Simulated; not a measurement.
# SnSe2: rattling a relaxed structure

The structure comes from a generated guess, relaxed at this level; another structure or a mixture of phases may lie lower.

These are results of DFT PBE+D3(BJ), scalar-relativistic, plane waves, PAW, not measurements. Plane waves to 420 eV, a k mesh through Γ of 12×12×6 on the computed 3-atom cell and Gaussian smearing (0.01 eV); no spin polarisation.

The cell below (3 atoms, space group C2/m (No. 12)) is relaxed within its symmetry.

```yaml
crystal:
  lattice:
    - [3.31921, -1.91589, 0.02043]
    - [3.31921, 1.91589, 0.02043]
    - [-2.27160, 0.00000, 6.18560]
  atoms:
    - { symbol: Sn, position: [0.50000, 0.50000, 0.50000] }
    - { symbol: Se, position: [0.74686, 0.74686, 0.24314] }
    - { symbol: Se, position: [0.25314, 0.25314, 0.75686] }
```

For the test a repeat of it with 6 atoms (edges 3.83, 6.58, 6.64 Å) was strained at random (σ = 1.5 % a component), the atoms were moved at random (σ = 0.05 Å), and all was relaxed again on a coarse 6×4×4 mesh (in the run’s order of axes) with 0.20 eV smearing, with no symmetry imposed.

Question: Does it come back?

Answer: It returns, within 1 meV/atom of the unmoved cell on that mesh and with the same symmetry when read at 0.1 Å (C2/m at 0.01 Å, so small strains and shifts remain). No instability shows in this cell; modes of other wave vectors, which need another repeat, aren't tested.

Wall time of the runs, where recorded: PBE+D3(BJ) single point (6 atoms), 19 s; PBE+D3(BJ) cell relaxation (2 runs, 3 to 6 atoms), 1.8 to 4.5 min each. They ran on one thread of Arm Neoverse V2. Launch command: `dft run input.yaml --threads 1 --pin off --max-ram 2560MiB --backend cpu --events-out ev --progress --plain --runs-dir out`. This isn't a like-for-like benchmark. The hosts were shared, so the times are rough. The program was a development build.
